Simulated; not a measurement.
Level of theory: DFT PBE, scalar-relativistic, plane waves, PAW. Settings: cutoff 420 eV, Γ-centred meshes spaced at most about 0.3 Å⁻¹, and about 0.25 Å⁻¹ or finer for metals (2π included), Gaussian smearing. No spin polarisation.

These are static total energies at zero pressure.

Task: Order these relaxed structures of B₃As₄ by energy, lowest first, with the energy over the lowest of them.
1.

```
CELL_PARAMETERS angstrom
-3.78854 3.78854 3.78854
3.78854 -3.78854 3.78854
3.78854 3.78854 -3.78854
ATOMIC_POSITIONS crystal
B 0.12500 0.87500 0.25000
B 0.25000 0.12500 0.87500
B 0.87500 0.25000 0.12500
B 0.75000 0.37500 0.62500
B 0.62500 0.75000 0.37500
B 0.37500 0.62500 0.75000
As 0.50000 0.00000 0.44091
As 0.05909 0.05909 0.05909
As 0.00000 0.44091 0.50000
As 0.50000 0.00000 0.94091
As 0.55909 0.55909 0.55909
As 0.00000 0.94091 0.50000
As 0.94091 0.50000 0.00000
As 0.44091 0.50000 0.00000
```

2.

```
CELL_PARAMETERS angstrom
9.08092 0.00000 0.00000
-4.54046 7.86431 0.00000
0.00000 0.00000 3.33184
ATOMIC_POSITIONS crystal
B 0.81853 0.22172 0.75000
B 0.77828 0.59681 0.75000
B 0.40319 0.18147 0.75000
B 0.59681 0.81853 0.25000
B 0.18147 0.77828 0.25000
B 0.22172 0.40319 0.25000
As 0.96506 0.33080 0.25000
As 0.66920 0.63426 0.25000
As 0.36574 0.03494 0.25000
As 0.66667 0.33333 0.75000
As 0.63426 0.96506 0.75000
As 0.03494 0.66920 0.75000
As 0.33080 0.36574 0.75000
As 0.33333 0.66667 0.25000
```

3.

```
CELL_PARAMETERS angstrom
3.40744 0.00000 0.00000
-1.70372 2.95093 0.00000
0.00000 0.00000 10.54908
ATOMIC_POSITIONS crystal
B 0.00000 0.00000 0.08274
B 0.00000 0.00000 0.91726
B 0.00000 0.00000 0.50000
As 0.33333 0.66667 0.38978
As 0.66667 0.33333 0.61022
As 0.66667 0.33333 0.85141
As 0.33333 0.66667 0.14859
```

Result: 1 (0 meV/atom), 3 (69 meV/atom), 2 (104 meV/atom). Forms: cell 1 I-43d; cell 3 P-3m1; cell 2 P6_3/m. Counting As atoms around B (those within 1.25 times the shortest such distance or 1.15 times the sum of covalent radii, 1.27 where that leaves under three; a slash parts the counts of unlike sites): cell 1 has B 4; cell 3 has B 3/6; cell 2 has B 4. Cell 3 holds B–B pairs (shortest 1.75 Å) and As–As pairs (shortest 2.54 Å) (bonds between like non-metal atoms; other contacts aren't counted). All come from invented guesses. The lowest form computed isn't among them: it has space group P-43m (No. 215), 15.5 Å³/atom and lies 14 meV/atom below the best shown. Even the lowest of the cells shown lies +0.23 eV/atom against the elements.

In P-3m1 an odd number of electrons in the primitive cell allows no gap without spin; a larger cell or a magnetic state could open one. Cells relaxed within their symmetry can be saddle points. Some structure types and database cells were kept out of the candidates from the start, so a known form may be missing.
